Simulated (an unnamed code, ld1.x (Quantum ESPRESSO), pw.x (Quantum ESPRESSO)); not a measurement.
**From atom to crystal: TM potential for B**

```
Element                 : boron (B)
Generator               : ld1.x (Quantum ESPRESSO) 7.5
Type                    : norm-conserving Troullier–Martins (Kleinman–Bylander form)
Functional              : PBEsol
Relativity              : scalar-relativistic
Frozen core             : [He]
Valence charge          : 3
Reference configuration : 2s2 2p0.5 (charge +0.5)
Partial waves           : 2p (bound): rc 2.85 bohr; 2s (bound): rc 1.15 bohr
Local potential         : the s channel
Core correction         : Bessel-smoothed model core inside 1.05 bohr
```

Atomic tests: cutoffs needed: 21 Ry and 60 Ry (the cutoffs (Ry, on a coarse ladder) from which the occupation-weighted sum of valence levels, in a spherical-Bessel basis at the reference potential, stays within 10 and 1 mRy of its value at 400 Ry); ghost test: no extra level below or beside the all-electron valence levels (p, s, d, f tested) (spherical-Bessel basis up to 400 Ry, 20 bohr box); largest excitation error: +124 meV (all-electron minus pseudo) for 2s1 2p0, out of 7 test configurations.

Crystal test: diamond B in pw.x 7.5, no spin, 11³ k-points, Fermi–Dirac smearing 0.01 Ry, cutoffs 75/300 Ry. The reference is all-electron LAPW (unnamed code) with the same functional, mesh and smearing; V0 and B0 come from Birch–Murnaghan fits to the pressures at five volumes. Errors are pseudo minus all-electron; Δ is the rms difference of the E(V) curves that follow from these fits, minima aligned, over ±6 % about the mean V0. Mesh and smearing are coarse, so the numbers serve the comparison and aren't converged zero-temperature values; the lattice is a test structure that the element need not adopt.

| V (Å³/atom) | P all-electron (GPa) | P pseudo (GPa) |
| --- | --- | --- |
| 7.786 | 10.30 | -5.86 |
| 7.991 | 4.90 | -9.70 |
| 8.196 | 0.07 | -13.12 |
| 8.401 | -4.24 | -16.17 |
| 8.606 | -8.09 | -18.89 |

All-electron: a0 = 4.033 Å (V0 = 8.20 Å³/atom), B0 = 182.1 GPa.

Pseudopotential: mean pressure error (GPa): -13.34. The pressure does not cross zero within the volumes sampled, so no fit is given. The largest radius (2.85 bohr) exceeds half the bond length (1.65 bohr), so the spheres overlap, which is one possible source of error among others. This is a poor potential for the solid.

Task: At the middle volume, how do free energy and pressure move when the wave cutoff is lowered (ecutrho kept at four times it)?

Result:

```tsv
cutoff (Ry)	shift of F (meV/atom)	shift of P (GPa)
34	+31.3	+0.16
45	+20.7	-0.61
60	+4.9	-0.45
```

The run at the middle volume (56 k-points, 5 iterations) took about 4.6 s on one core of a shared host (Neoverse-V1, 32 threads, 247 GiB, load 23).
